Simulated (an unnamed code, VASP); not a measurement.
# One calculation of Si2HC2, two programs

```
C Si H
1.0
     6.18243    0.00000    0.00000
    -3.09121    5.35414    0.00000
     0.00000    0.00000   18.00000
C Si H
4 4 2
Direct
  0.16667 0.33333 0.22222
  0.16667 0.83333 0.22222
  0.66667 0.33333 0.22222
  0.66667 0.83333 0.22222
  0.33333 0.16667 0.22222
  0.33333 0.66667 0.22222
  0.83333 0.16667 0.22222
  0.83333 0.66667 0.22222
  0.40449 0.50000 0.33611
  0.59551 0.50000 0.33611
```

Alike in both runs: task single point; functional PBE; dispersion D3(BJ); k mesh 6 × 6 × 1; occupations gaussian, width 0.05 eV; no spin polarisation.

|  | VASP | unnamed code |
| --- | --- | --- |
| version | VASP 6.6.1 | unnamed code |
| potentials or method | VASP PAW PBE potentials, release 64 (C, Si, H) | scalar-relativistic, plane waves, PAW |
| plane-wave cutoff (eV) | 520 | 420 |
| valence electrons in the cell | 34 | 34 |

The unnamed code gave:

```
gap on the k mesh at the Fermi level (eV) : 2.29
least direct gap on the mesh (eV)         : 2.29
rms of the force components (eV/Å)        : 1.047
```

Q: Which values does VASP return?

A: gap on the k mesh at the Fermi level (eV): 2.28; least direct gap on the mesh (eV): 2.28; rms of the force components (eV/Å): 1.047.

Atom by atom the forces differ by 0.001 eV/Å (rms over components).

PBE gaps usually lie below the measured ones, often by a third to a half.

How long it took:

|  | VASP | unnamed code |
| --- | --- | --- |
| wall time | not given | 11 s |
| run on | 1 core | 1 thread |
| processor | Intel Xeon Platinum 8259CL (Skylake/Cascade Lake) | Intel Xeon 6975P-C (Granite Rapids) |
| launch command | `mpirun -np 1 vasp_std > vasp.out` | `dft run input.yaml --threads 1 --pin off --max-ram 3072MiB --backend cpu --events-out ev --progress --plain --runs-dir out` |

Each run was timed once on a shared host, so it is rough. A run may also have computed things that aren't shown. The unnamed code was a development build. These times show the scale of the cost.
